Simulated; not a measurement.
# LaN: the cell at several levels of theory

One table from this session's results is given with a row withheld; the runs are named, their logs left out.

Code: an electronic-structure code. PAW datasets, plane waves, zero pressure. (Calculated; spin-unpolarised; the phase may be known or hypothetical.)

## The structure to begin with

In-plane lattice: a = 4.246 Å, b = 4.246 Å, γ = 120.0°; thickness between the outer nuclei 0.40 Å. Around La lie 3 N at 2.48 Å; around N lie 3 La at 2.48 Å.

As a file:

```cif
data_structure
_symmetry_space_group_name_H-M 'P 1'
_symmetry_Int_Tables_number 1
_cell_length_a 4.2460
_cell_length_b 4.2460
_cell_length_c 16.0000
_cell_angle_alpha 90.000
_cell_angle_beta 90.000
_cell_angle_gamma 120.000
_cell_volume 249.81
loop_
_atom_site_label
_atom_site_type_symbol
_atom_site_fract_x
_atom_site_fract_y
_atom_site_fract_z
_atom_site_occupancy
La1 La 0.33333 0.66667 0.50000 1
N1 N 0.66667 0.33333 0.52500 1
```
The sheet repeats along a and b alone.

Set-up of the first run:

input.yaml

```yaml
crystal:
  lattice:
    - [4.2459854803, 0.0, 0.0]
    - [-2.1229927401, 3.67713129, 0.0]
    - [0.0, 0.0, 16.0]
  atoms:
    - { symbol: La, position: [0.3333333333, 0.6666666667, 0.5] }
    - { symbol: "N", position: [0.6666666667, 0.3333333333, 0.525] }
  periodic: [true, true, false]
kpoints:
  mp_grid: { grid: [6, 6, 1] }
hamiltonian:
  xc: pbe
scf:
  occupations: { method: fermi_dirac, width: 0.02 }
relax:
  f_tol: 0.005
  cell: {}
```

Among the steps run: Relaxation with PBE; Relaxation with r2SCAN; Relaxing with PBEsol; Relaxation with LDA; Relaxing with HSE06.

One table of the session follows, with a row left open; its other results are not shown here.

```
 level  a (Å)  area (Å²/atom)
   PBE  4.037           7.057
r2SCAN  4.039           7.066
PBEsol      ?               ?
   LDA  3.961           6.795
 HSE06  4.034           7.045
```

Estimate the missing values for PBEsol.

The run gave: a (Å): 3.992; area (Å²/atom): 6.900. In the column «a (Å)» it lies between LDA (3.961) and HSE06 (4.034).

In words: The first relaxation changed the area by -9.6 % from the start. LDA gives the smallest cell and r2SCAN the largest; they differ by 4.0 % in area, a mean of 2.0 % in length. LDA's area lies 3.7 % below PBE's.

Caveats from the session: Warnings in the runs' records: band table not solved further, xc potential rough in thin density, slab cell height set.

Wall-clock times with 2 atoms in the input: PBE relaxation, 4.9 s; r2SCAN relaxation, 6 s; LDA relaxation, 11 s; PBEsol relaxation, 35 s; HSE06 relaxation, 65 s. They ran on one NVIDIA H100 GPU, with 2 threads of AMD EPYC 7R13 (Zen 3). This isn't a like-for-like benchmark. The hosts were shared with other jobs. The program was a development build.
